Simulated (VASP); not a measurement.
**Results of a VASP single-point calculation on ZnO (zincblende)**

POSCAR

```
Zn O
 1.0000000000000000
     0.0000000000000000    2.2763938182494741    2.2763938182494741
     2.2763938182494741    0.0000000000000000    2.2763938182494741
     2.2763938182494741    2.2763938182494741    0.0000000000000000
 Zn  O
   1   1
Cartesian
  0.0000000000000000  0.0000000000000000 -0.0000000000000000
  1.1381969091247373  1.1381969091247373  1.1381969091247373
```

- gap between bands v and c: 2.36 eV
- least direct gap: 2.36 eV

Band v is the last that the valence electrons fill when counted band by band, and c is the next. Levels in eV from the top of v:

| point | v−1 | v | c | c+1 |
| --- | --- | --- | --- | --- |
| Γ | 0.00 | 0.00 | 2.36 | 15.65 |
| X | -2.39 | -2.39 | 6.89 | 11.35 |
| W | -3.08 | -2.43 | 9.00 | 11.43 |
| K | -3.01 | -1.85 | 8.41 | 10.92 |
| L | -0.86 | -0.86 | 7.48 | 9.99 |

**Question.** Which of these levels of theory gave these results?
A. HSE06
B. LDA
C. PBE
D. PBEsol
E. PBE with spin–orbit coupling
F. r²SCAN
G. PBE0

**Answer.** A.

The INCAR was:

```
LWAVE = .FALSE.
HFSCREEN = 0.2079
NBANDS = 16
LCHARG = .FALSE.
GGA = PE
ISMEAR = 0
ISTART = 1
ISIF = 2
PREC = Accurate
AEXX = 0.25
LREAL = .FALSE.
LASPH = .TRUE.
EDIFF = 1E-7
NELM = 120
NSW = 0
IBRION = -1
SIGMA = 0.01
ENCUT = 520
ALGO = Normal
LHFCALC = .TRUE.
PRECFOCK = Fast
```
